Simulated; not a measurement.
Computed with DFT PBE, scalar-relativistic, plane waves, PAW, and for the lanthanide a 4f-in-core norm-conserving potential. Cutoff 690 eV, Γ-centred meshes of about 0.25 Å⁻¹ or finer for metals and 0.3 Å⁻¹ for insulators (2π included), Gaussian smearing. No spin polarisation.

These relaxed cells of SmAg both derive from the bcc lattice, more or less distorted, and differ in how Sm and Ag are arranged on its sites.

Cell 1.

```cif
data_structure
_symmetry_space_group_name_H-M 'Pm-3m'
_symmetry_Int_Tables_number 221
_cell_length_a 3.7016
_cell_length_b 3.7016
_cell_length_c 3.7016
_cell_angle_alpha 90.000
_cell_angle_beta 90.000
_cell_angle_gamma 90.000
_cell_volume 50.72
loop_
_atom_site_label
_atom_site_type_symbol
_atom_site_symmetry_multiplicity
_atom_site_Wyckoff_symbol
_atom_site_fract_x
_atom_site_fract_y
_atom_site_fract_z
_atom_site_occupancy
Sm1 Sm 1 a 0.00000 0.00000 0.00000 1
Ag1 Ag 1 b 0.50000 0.50000 0.50000 1
```

Cell 2.

```cif
data_structure
_symmetry_space_group_name_H-M 'P4/nmm:1'
_symmetry_Int_Tables_number 129
_cell_length_a 3.7567
_cell_length_b 3.7567
_cell_length_c 7.2955
_cell_angle_alpha 90.000
_cell_angle_beta 90.000
_cell_angle_gamma 90.000
_cell_volume 102.96
loop_
_atom_site_label
_atom_site_type_symbol
_atom_site_symmetry_multiplicity
_atom_site_Wyckoff_symbol
_atom_site_fract_x
_atom_site_fract_y
_atom_site_fract_z
_atom_site_occupancy
Sm1 Sm 2 c 0.00000 0.50000 0.83260 1
Ag1 Ag 2 c 0.00000 0.50000 0.40126 1
```

Question: Which ordering is lower in energy, and by how much?

Answer: Cell 1 (Pm-3m) is lower; cell 2 (P4/nmm) lies 110 meV/atom higher. Cell 1, 25.4 Å³/atom, no gap on its mesh: Sm has 8 Ag at 3.21 Å and 6 Sm at 3.70 Å; Ag is surrounded by 8 Sm at 3.21 Å and 6 Ag at 3.70 Å. Cell 2, 25.7 Å³/atom, no gap on its mesh: Sm has 5 Ag at 3.15–3.16 Å, 8 Sm at 3.61–3.76 Å and 1 Ag at 4.15 Å; Ag has 4 Ag at 3.02 Å, 5 Sm at 3.15–3.16 Å, 4 Ag at 3.76 Å and 1 Sm at 4.15 Å.

With atoms moved at random, cell 1 came back. Cell 2 had no clear such test and can be a saddle point. Other orderings may lie lower.

The lanthanide is trivalent by construction, without f bands, f moments or other valences.

Wall time of the runs, where recorded: PBE cell relaxation (2 runs, 2 to 4 atoms), 22 s to 1.9 min each on one thread; PBE phonon run, 13 min on 3 threads. They ran on Arm Neoverse V2. Launch command of the longest: `dft run input.yaml --threads 3 --pin off --max-ram 8448MiB --backend cpu --events-out ev --progress --plain --runs-dir out`. Each time covers all that its run computed. The hosts were shared, and the program was a development build.
